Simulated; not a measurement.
The calculation used an electronic-structure code, DFT PBE, scalar-relativistic, plane waves, PAW. Cutoff 420 eV, Γ-centred meshes of about 0.25 Å⁻¹ or finer for metals and 0.3 Å⁻¹ for insulators (2π included), Gaussian smearing. No spin polarisation.

Temperature and zero-point effects are left out.

Two forms of MoW3 were relaxed alike.

A.

```
Mo W
1.0
     1.58697   -2.24764    0.00000
     1.58697    2.24764    0.00000
     0.00000    0.00000    9.00191
Mo W
1 3
Direct
  0.00000 0.00000 0.00000
  0.50000 0.50000 0.75066
  0.50000 0.50000 0.24934
  0.00000 0.00000 0.50000
```

B.

```
Mo W
1.0
     3.17771    0.00000    0.00000
     0.00000    3.17771    0.00000
     0.00000    0.00000    6.35665
Mo W
1 3
Direct
  0.00000 0.00000 0.00000
  0.50000 0.50000 0.24909
  0.00000 0.00000 0.50000
  0.50000 0.50000 0.75091
```

Question: Which placement of the atoms is lower in energy, and by how much?

Answer: B is lower, by 9 meV/atom. The two share one framework of sites and differ in which element sits where. A has Mo and W ordered on bcc sites, space group Cmmm (No. 65), 16.1 Å³/atom and no gap on its mesh; B has Mo and W ordered on bcc sites, space group P4/mmm (No. 123), 16.0 Å³/atom and no gap. Counting all near atoms (those within 1.25 times the shortest distance at each site; a plus sign parts nearer from farther groups), A and B both have Mo 8+6, W 8+6. In A, Mo is surrounded by 4 W at 2.75 Å, 4 Mo at 2.75 Å, 2 Mo at 3.17 Å and 4 W at 3.18 Å; W on a site of symmetry mm2 is surrounded by 2 Mo at 2.75 Å, 6 W at 2.75–2.76 Å, 4 W at 3.17–3.18 Å and 2 Mo at 3.18 Å; W on a site of symmetry mmm is surrounded by 8 W at 2.75–2.76 Å and 6 W at 3.17–3.18 Å. In B, Mo is surrounded by 8 W at 2.75 Å, 4 Mo at 3.18 Å and 2 W at 3.18 Å; around W on a site of symmetry 4mm lie 4 Mo at 2.75 Å, 4 W at 2.76 Å and 6 W at 3.17–3.19 Å; around W on a site of symmetry 4/mmm lie 8 W at 2.76 Å, 4 W at 3.18 Å and 2 Mo at 3.18 Å. Both come from trial cells of a structure search.

For metals, differences of a few meV/atom aren't resolved. Spin–orbit coupling, which can matter for W, is left out. Trial moments fell under 0.15 μB along the way in Cmmm and P4/mmm; another start might hold them. Cells relaxed within their symmetry can be saddle points.

Wall times with 4 atoms in the input, where recorded: PBE single point (2 runs), 12 to 15 s each; PBE cell relaxation (2 runs), 55 s to 2 min each. They ran on one thread of Arm Neoverse V1. Launch command: `dft run input.yaml --threads 1 --pin off --max-ram 2560MiB --backend cpu --events-out ev --progress --plain --runs-dir out`. This isn't a like-for-like benchmark. The hosts were shared, so the times are rough. The program was a development build.
